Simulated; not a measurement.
Input

```yaml
crystal:
  lattice:
    - [5.1198523007, 0.0, 0.0]
    - [-2.5599261503, 4.433922156, 0.0]
    - [0.0, 0.0, 8.4294387182]
  atoms:
    - { symbol: Rb, position: [0.3333333333, 0.6666666667, 0.25] }
    - { symbol: Rb, position: [0.6666666667, 0.3333333333, 0.75] }
hamiltonian:
  xc: blyp
  pseudopotentials:
    kind: paw
    paw:
      Rb: "pseudopotentials/Rb.paw"
basis:
  ecutwfc: 420
  fft_grid_basis: typed
kpoints:
  mp_grid: { grid: [8, 8, 5], shift: [0, 0, 0] }
magnetization:
  spin_polarized: false
scf:
  occupations: { method: fermi_dirac, width: 0.1 }
  lower_state_search: "off"
output:
  stress: true
```

and its output:

```
Engine: dft, aarch64-unknown-linux-gnu
Pseudopotentials: kind: paw
Pseudopotential: Rb, paw, valence charge 9, recommended cutoff 420 eV (normal) 
Functional definition: BLYP
  parameter beta = 0.0042
  parameter a = 0.04918
  parameter b = 0.132
  parameter c = 0.2533
  parameter d = 0.349
  exchange = b88_x(beta = beta)
  correlation = lyp_c(a = a, b = b, c = c, d = d)
Crystal: 2 atoms, lattice volume = 191.357 Å³
Basis set: ecut = 420 eV, 3779 PW (Γ), exchange–correlation on 72×72×120 points (8 copies of the dense FFT grid, shifted against one another)
Bands: 13, of which v1, the nominal top of the filled ones, is band 9 counted from 1 (8 counted from 0)
Symmetry: 24 space group operations
Space group: P63/mmc (ITA 194), of the structure as read, at distance tolerance 5.8e-5 Å
k-points: 30 of 320
Non-local potential: Rb, projectors of the file, l = 0: 3, l = 1: 2, l = 2: 2
PAW form: soft (Blöchl's): semilocal exchange-correlation on the pseudo side does not see the compensation charge
PAW frozen core: Rb, regenerated for the run's functional, and the local potential with it (the file was generated under x = pbe(κ = 0.804, μ = 0.2195149727645171), c = pbe(β = 0.06672455060314922))
PAW one-centre angular grid: Rb, 110 points (default); XC on 64 Gauss nodes
Initial density: superposition of atomic densities (neutral atoms: chi_scale 0, normalization atom), corrected by the library's trained network
Initial wavefunctions: pseudopotential atomic-orbital guess
Functional: x = b88, c = lyp
SCF iter   1: F=—  HF=-6559.316578 eV  |F-HF|=—  |Δ(HF+E_count)|=         —  Δρ=2.02e-3  dr2=4.03e-3  ethr=1.77e-3  ⟨swp⟩=7.5  Hψ=2616  notcnv=0
SCF iter   2: F=—  HF=-6559.319102 eV  |F-HF|=—  |Δ(HF+E_count)|=   2.52e-3  Δρ=1.10e-3  dr2=1.77e-3  ethr=2.24e-5  ⟨swp⟩=1.9  Hψ=793  notcnv=0
SCF iter   3: F=—  HF=-6559.322020 eV  |F-HF|=—  |Δ(HF+E_count)|=   2.92e-3  Δρ=2.20e-4  dr2=2.73e-4  ethr=9.83e-6  ⟨swp⟩=2.3  Hψ=511  notcnv=0
SCF iter   4: F=—  HF=-6559.322753 eV  |F-HF|=—  |Δ(HF+E_count)|=   7.33e-4  Δρ=1.06e-4  dr2=5.13e-5  ethr=1.51e-6  ⟨swp⟩=3.0  Hψ=655  notcnv=0
SCF iter   5: F=—  HF=-6559.322827 eV  |F-HF|=—  |Δ(HF+E_count)|=   7.40e-5  Δρ=3.48e-5  dr2=6.28e-6  ethr=2.85e-7  ⟨swp⟩=2.8  Hψ=661  notcnv=0
SCF iter   6: F=—  HF=-6559.322855 eV  |F-HF|=—  |Δ(HF+E_count)|=   2.84e-5  Δρ=1.72e-5  dr2=1.87e-6  ethr=3.49e-8  ⟨swp⟩=3.0  Hψ=642  notcnv=0
SCF iter   7: F=—  HF=-6559.322862 eV  |F-HF|=—  |Δ(HF+E_count)|=   6.79e-6  Δρ=6.47e-6  dr2=1.25e-7  ethr=1.04e-8  ⟨swp⟩=2.8  Hψ=662  notcnv=0
SCF iter   8: F=-6559.322863 eV  HF=-6559.322863 eV  |F-HF|=1.46e-7  |Δ(HF+E_count)|=   7.37e-7  Δρ=2.56e-6  dr2=2.51e-8  ethr=5.56e-10  ⟨swp⟩=5.1  Hψ=1407  notcnv=0
SCF 1 converged in 8 iterations: F = -6559.322863 eV  dr2 = 2.51e-8
SCF converged after 8 iterations
Free energy (F): -6559.322863 eV
Harris-Foulkes:  -6559.322863 eV  (|F-HF|=1.46e-7)
Internal energy: -6559.257954 eV  (E = F + TS)
E sigma→0 (E₀):  -6559.290408 eV
Entropy (-TS):   -0.064909 eV (-32.455 meV/atom)
Fermi energy:    2.141716 eV
--- Per-component energies (eV) ---
  E_band       = -237.064427
  E_kinetic    = 380.936528
  E_local      = -1440.406687  (includes V_loc(G=0)·N_el)
  E_nonlocal   = 349.480354
  E_hartree    = 406.388700
  E_xc         = -254.619920
  E_vxc        = -264.921569  (∫ρ·V_xc dr)
  E_paw        = -5264.670561  (= ΣΔE_a)
  E_vpaw       = -74.930502  (= ΣTr[D̂ρ^β])
  E_aug_tail   = -0.000002  (compensation charges beyond the density's cutoff)
  E_ewald      = -736.521334
  E_core_change = 0.154970  (= ΣΔE_core)
  E_smearing   = -0.064909  (= −TS)
  E_closure    = -0.000000  (closes the sum)
  Σ components = -6559.322863   (vs F -6559.322863, Δ=0.00e0)
--- Stress (GPa, compression-positive) ---
        0.029561      -0.000000       0.000000
       -0.000000       0.029561       0.000000
        0.000000       0.000000      -0.030598
  P = ⅓ Tr σ = 0.0095 GPa (0.095 kbar)
```

Cost: the BLYP equation of state behind this (2 atoms in its input) took 1.6 s of wall time on 2 threads of Arm Neoverse V2. The host was shared, and the program was a development build.
